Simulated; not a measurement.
Geometry optimisation: input, command and trajectory.

```yaml
crystal:
  lattice:
    - [3.967391049, 0.0, 0.0]
    - [-1.9836955245, 3.4358614352, 0.0]
    - [0.0, 0.0, 32.0]
  atoms:
    - { symbol: Gd, position: [0.0, 0.0, 0.5028035646], spin: 8.06 }
    - { symbol: Br, position: [0.3333333333, 0.6666666667, 0.5602399378] }
    - { symbol: I, position: [0.6666666667, 0.3333333333, 0.4369564976] }
  periodic: [true, true, false]
basis:
  ecutwfc: 420
kpoints:
  mp_grid: { grid: [12, 12, 1] }
hamiltonian:
  xc: pbe
  dispersion: d3bj
  hubbard: { sites: [{ species: Gd, l: f, u_eff: 6.0 }] }
scf:
  occupations: { method: gaussian, width: 0.1 }
  lower_state_search: "off"
output:
  forces: true
  stress: true
  eigenvalues: true
  populations: true
  write_density: true
  write_potential: true
  elf: true
  volumetric_format: npy
magnetization:
  spin_polarized: true
relax:
  adjacent_minimum: "off"
  f_tol: 0.005
  max_steps: 80
  cell: { stress_2d_tol: 0.02 }
```

```bash
dft run input.yaml --threads 4 --pin off --max-ram 10240MiB --backend cpu --events-out ev --progress --plain --runs-dir out
```

The calculation used DFT PBE+U+D3(BJ), scalar-relativistic, plane waves, PAW.

Of 5 frames 5 are shown, positions in Å and forces in eV/Å; the SCF threshold varies from step to step. Steps run on the plane waves of an earlier cell, with a Pulay correction in the pressure. The basis is chosen afresh for the last frame, the zero of the energies, and can be on the way; energy and pressure step there, also at an unchanged geometry.

```xyz
3
Lattice="3.9674 0.0000 0.0000 -1.9837 3.4359 0.0000 0.0000 0.0000 32.0000" Properties=species:S:1:pos:R:3:forces:R:3 pbc="T T F" step=1 free_energy_over_end_meV_per_atom=0.16
Gd    0.0000    0.0000   16.0897    0.0000    0.0000   -0.0820
Br    0.0000    2.2906   17.9277    0.0000    0.0000    0.0350
I     1.9837    1.1453   13.9826    0.0000    0.0000    0.0470
3
Lattice="3.9639 0.0000 0.0000 -1.9819 3.4328 0.0000 0.0000 0.0000 32.0000" Properties=species:S:1:pos:R:3:forces:R:3 pbc="T T F" step=2 free_energy_over_end_meV_per_atom=0.03
Gd    0.0000    0.0000   16.0813    0.0000    0.0000    0.0430
Br    0.0000    2.2885   17.9317    0.0000    0.0000   -0.0190
I     1.9819    1.1443   13.9869    0.0000    0.0000   -0.0240
3
Lattice="3.9625 0.0000 0.0000 -1.9812 3.4316 0.0000 0.0000 0.0000 32.0000" Properties=species:S:1:pos:R:3:forces:R:3 pbc="T T F" step=3 free_energy_over_end_meV_per_atom=-0.01
Gd    0.0000    0.0000   16.0839    0.0000    0.0000    0.0030
Br    0.0000    2.2877   17.9318    0.0000    0.0000   -0.0030
I     1.9812    1.1439   13.9843    0.0000    0.0000    0.0000
3
Lattice="3.9601 0.0000 0.0000 -1.9800 3.4295 0.0000 0.0000 0.0000 32.0000" Properties=species:S:1:pos:R:3:forces:R:3 pbc="T T F" step=4 free_energy_over_end_meV_per_atom=-0.01
Gd    0.0000    0.0000   16.0841    0.0000    0.0000    0.0000
Br    0.0000    2.2863   17.9324    0.0000    0.0000    0.0010
I     1.9800    1.1432   13.9836    0.0000    0.0000   -0.0010
3
Lattice="3.9601 0.0000 0.0000 -1.9800 3.4295 0.0000 0.0000 0.0000 32.0000" Properties=species:S:1:pos:R:3:forces:R:3 pbc="T T F" step=5 free_energy_over_end_meV_per_atom=0.00
Gd    0.0000    0.0000   16.0841    0.0000    0.0000    0.0000
Br    0.0000    2.2863   17.9324    0.0000    0.0000    0.0010
I     1.9800    1.1432   13.9836    0.0000    0.0000   -0.0010
```

It took 96 s on 4 threads of Intel(R) Xeon(R) Platinum 8488C (Sapphire Rapids), on a shared host, peak memory 1.2 GiB.

The state reached may not be the lowest one. Spin-orbit coupling is left out, which matters for the bands of heavy elements. The sheet is a generated trial structure of the 1T type, which may not exist.
